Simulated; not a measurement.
## Structure search for Ge3Pt

Computed with an electronic-structure code, DFT PBE, scalar-relativistic, plane waves, PAW. Settings: cutoff 420 eV, Γ-centred meshes spaced at most about 0.3 Å⁻¹, and about 0.25 Å⁻¹ or finer for metals (2π included), Gaussian smearing. No spin polarisation.

The zero of energy is the elements' standard structures at the same level; no fitted shifts are applied.

Temperature and zero-point effects are left out. The comparison covers the computed candidates alone. The k mesh leaves some 4 meV/atom of noise in the energy of each metallic cell. These runs have no spin–orbit coupling, which can matter for Pt.

Invented guesses were relaxed alike, and ends that match in structure were merged. ΔE counts from the first row. Coordination counts Ge atoms around Pt (those within 1.25 times the shortest such distance or 1.15 times the sum of covalent radii, 1.27 where that leaves under three; a plus sign parts nearer from farther groups). The ends were matched against large subsets of the Crystallography Open Database and the Materials Project, so a missing match doesn't prove that a structure is unreported.

```csv
#,reached from,type and space group,atoms,Å³/atom,coordination,ΔE (meV/atom),gap on mesh (eV),in databases
1,InP3 type (R-3m),R-3m (No. 166),8,18.1,Pt 3+3+3,0,0.00,no match
2,random cell,Im-3m (No. 229),4,18.5,Pt 6,57,0.00,no match
3,Na3As type (P6_3/mmc),"Na3As, P6_3/mmc (No. 194)",8,18.8,Pt 5+6,84,0.00,no match
4,Tc3Ge type (Fm-3m),"BiF3 (D0_3), Fm-3m (No. 225)",4,17.7,Pt 8+6,143,0.00,no match
5,V3Sn type (Pm-3n),"A15, Pm-3n (No. 223)",8,18.0,Pt 12,154,0.00,no match
6,LiMg3 type (Pm-3m),"Cu3Au (L1_2), Pm-3m (No. 221)",4,17.8,Pt 12,163,0.00,no match
7,random cell,P4/mmm (No. 123),4,23.7,Pt 6,387,0.00,no match
```

The lowest: Space group R-3m (No. 166), trigonal, a = 7.803 Å, c = 8.258 Å. Ge is surrounded by 1 Pt at 2.56 Å, 4 Ge at 2.70–2.77 Å, 1 Pt at 2.80 Å and 1 Pt at 3.15 Å; around Pt lie 3 Ge at 2.56 Å, 3 Ge at 2.80 Å, 1 Pt at 2.81 Å and 3 Ge at 3.15 Å. Its energy over the elements is −0.03 eV/atom. Whether it is stable depends on the other phases of the system, which aren't compared here. An observed structure of this formula, if there is one, may be missing.

```
CELL_PARAMETERS angstrom
3.90126 2.25239 2.75257
-3.90126 2.25239 2.75257
0.00000 -4.50479 2.75257
ATOMIC_POSITIONS crystal
Ge 0.76263 0.34009 0.76263
Ge 0.76263 0.76263 0.34009
Ge 0.34009 0.76263 0.76263
Ge 0.23737 0.65991 0.23737
Ge 0.65991 0.23737 0.23737
Ge 0.23737 0.23737 0.65991
Pt 0.17028 0.17028 0.17028
Pt 0.82972 0.82972 0.82972
```

The second: Space group Im-3m (No. 229), cubic, a = 5.285 Å. Around Ge lie 2 Pt at 2.64 Å and 4 Ge at 2.64 Å; Pt has 6 Ge at 2.64 Å. Counting Ge atoms around Pt, the first has Pt 3+3+3 and the second has Pt 6. Cells relaxed within their symmetry can be saddle points.

```
Ge Pt
1.0
    -2.64260    2.64260    2.64260
     2.64260   -2.64260    2.64260
     2.64260    2.64260   -2.64260
Ge Pt
3 1
Cartesian
  0.0000 2.6426 0.0000
  2.6426 0.0000 0.0000
  0.0000 0.0000 2.6426
  0.0000 0.0000 0.0000
```

Some types were kept out of the candidates beforehand, so the set may lack a known form.
